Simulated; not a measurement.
**Energy ranking of Te2Pb3Se structures**

These are results of DFT PBE, scalar-relativistic, plane waves, PAW, not measurements. All cells share a 420 eV cutoff and Γ-centred k meshes spaced at most about 0.3 Å⁻¹ (2π included). No spin polarisation.

The zero of energy is the elements' standard structures at the same level; no fitted shifts are applied.

These are static total energies at zero pressure. Larger cells and other orderings weren't all tried, so the list isn't exhaustive. These runs have no spin–orbit coupling, which can matter for Pb and Te. Kohn–Sham gaps at this level usually fall short of measured ones. The missing spin–orbit coupling can work the other way here. The reference forms of Se and Te are held partly by dispersion forces, which this level lacks.

Invented guesses were relaxed alike, and ends that match in structure were merged. ΔE counts from the first row. Coordination counts Se or Te atoms around Pb (for each partner element, those within 1.25 times its shortest distance or 1.15 times the sum of covalent radii, where it is the nearest in units of that sum or under 1.3; a plus sign parts groups by distance over the sum of covalent radii; a slash parts the counts of unlike sites). The ends were matched against large subsets of the Crystallography Open Database and the Materials Project, so a missing match doesn't prove that a structure is unreported.

| # | reached from | type and space group | atoms | Å³/atom | coordination | ΔE (meV/atom) | gap on mesh (eV) | in databases | checks |
| --- | --- | --- | --- | --- | --- | --- | --- | --- | --- |
| 1 | Te and Se ordered on rock salt sites | P-3m1 (No. 164) | 6 | 33.5 | Pb 6 | 0 | 0.69 | no match | no imaginary mode on a 2×2×1 q mesh |
| 2 | a relaxed cell, shaken at random and relaxed again | Imm2 (No. 44) | 6 | 34.0 | Pb 4+2/6 | 10 | 0.72 | no match | - |
| 3 | Te and Se ordered on rock salt sites | I4/mmm (No. 139) | 6 | 33.7 | Pb 6 | 13 | 0.52 | no match | - |

The lowest: Space group P-3m1 (No. 164), trigonal, a = 4.560 Å, c = 11.172 Å. Te is surrounded by 6 Pb at 3.27 Å; around Pb on a site of symmetry 3m lie 3 Se at 3.14 Å and 3 Te at 3.27 Å; Pb on a site of symmetry -3m has 6 Te at 3.27 Å; Se is surrounded by 6 Pb at 3.14 Å. Its energy over the elements is −0.454 eV/atom. A negative formation energy is needed for stability but isn't enough: competing phases decide. An observed structure of this formula, if there is one, may be missing.

```
Te Pb Se
1.0
     4.56026    0.00000    0.00000
    -2.28013    3.94930    0.00000
     0.00000    0.00000   11.17207
Te Pb Se
2 3 1
Direct
  0.33333 0.66667 0.67338
  0.66667 0.33333 0.32662
  0.66667 0.33333 0.84733
  0.00000 0.00000 0.50000
  0.33333 0.66667 0.15267
  0.00000 0.00000 0.00000
```

The second: Space group Imm2 (No. 44), orthorhombic, a = 4.562 Å, b = 19.332 Å, c = 4.629 Å. Te has 6 Pb at 3.21–3.30 Å; Pb on a site of symmetry m is surrounded by 1 Se at 3.11 Å and 5 Te at 3.21–3.30 Å; Pb on a site of symmetry mm2 has 2 Se at 3.01 Å, 2 Te at 3.26 Å and 2 Se at 3.51 Å; Se is surrounded by 4 Pb at 3.01–3.11 Å and 2 Pb at 3.51 Å. Counting Se or Te atoms around Pb, the first has Pb 6 and the second has Pb 4+2/6. Shaken at random and relaxed again, row 1 came back. Cells without such a test can be saddle points.

```
CELL_PARAMETERS angstrom
-2.28114 9.66595 2.31438
2.28114 -9.66595 2.31438
2.28114 9.66595 -2.31438
ATOMIC_POSITIONS crystal
Te 0.65497 0.98675 0.66822
Te 0.31854 0.98675 0.33178
Pb 0.84032 0.00130 0.83902
Pb 0.16228 0.00130 0.16098
Pb 0.54871 0.04872 0.50000
Se 0.97204 0.97204 0.00000
```

Some candidate types were left out of the draw beforehand, so a known form may be missing.
